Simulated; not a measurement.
## Guessed and relaxed cells of ZnIn2O4

Recipe of this trial structure of ZnIn2O4: species swapped into a database cell of MgIn2Te4 (Cm, No. 8), with Zn on the Mg sites and O on the Te sites. The dimensions are guesses.

start:

Space group Cm (No. 8). a = 7.027 Å, b = 7.031 Å, c = 6.148 Å, α = 90.00°, β = 124.80°, γ = 90.00°
| atom | site | symmetry | x | y | z |
| --- | --- | --- | --- | --- | --- |
| Zn | 2a | m | 0.0017 | 0.0000 | 0.0005 |
| In | 4b | 1 | 0.4994 | 0.2502 | 0.5000 |
| O | 4b | 1 | 0.3846 | 0.7695 | 0.7704 |
| O | 2a | m | 0.8449 | 0.0000 | 0.2288 |
| O | 2a | m | 0.3854 | 0.0000 | 0.2299 |

These are results of an electronic-structure code, DFT PBE, scalar-relativistic, plane waves, PAW, not measurements. Cutoff 420 eV, Gaussian smearing, Γ-centred meshes. Cell and atoms relax first on a coarse mesh, the cell is then made exact in the group found at 0.06 to 0.08 Å, and last on a converged mesh; the steps can't lower the symmetry of their start. No spin polarisation.

end:

Space group I-42m (No. 121). a = 5.021 Å, b = 5.021 Å, c = 9.182 Å, α = 90.00°, β = 90.00°, γ = 90.00°
```tsv
atom	site	symmetry	x	y	z
Zn	2b	-42m	0.5000	0.5000	0.0000
In	4d	-4..	0.0000	0.5000	0.2500
O	8i	..m	0.7188	0.7188	0.1325
```

The symmetry goes from Cm (No. 8) to I-42m (No. 121). The volume per atom shrinks by 7.2 %, from 17.8 to 16.5 Å³. The shortest distance goes from 2.22 Å (Zn–O) to 1.97 Å (Zn–O). The end is written in a standard setting, so origin, axes and order of atoms can differ from the start's.

| Property | Result |
| --- | --- |
| Volume per atom | 16.54 Å³ |
| Density | 5.15 g/cm³ |
| Energy over the elements | −1.331 eV/atom |
| Gap on the 8×8×8 mesh of the 7-atom cell | 0.86 eV |

Energies over the elements count from the elements' standard structures at the same level (O₂ as a molecule), with no fitted energy shifts.

The last run used Gaussian smearing of 0.02 eV. Kohn–Sham gaps at this level usually fall short of measured ones. Symmetry constrained the relaxation, so the result can be a saddle point. Another cell of the same search, in Fd-3m, lies 156 meV/atom lower, so this cell isn't the stable form at this level.

Timing: 3 of the runs behind this (PBE cell relaxation; inputs of 7 to 14 atoms) took 47 s to 3.2 min of wall time each, on one thread of Intel Xeon Platinum 8375C (Ice Lake). Launch command: `dft run input.yaml --threads 1 --pin off --max-ram 2560MiB --backend cpu --events-out ev --progress --plain --runs-dir out`. The hosts were shared, so the times are rough. The program was a development build.
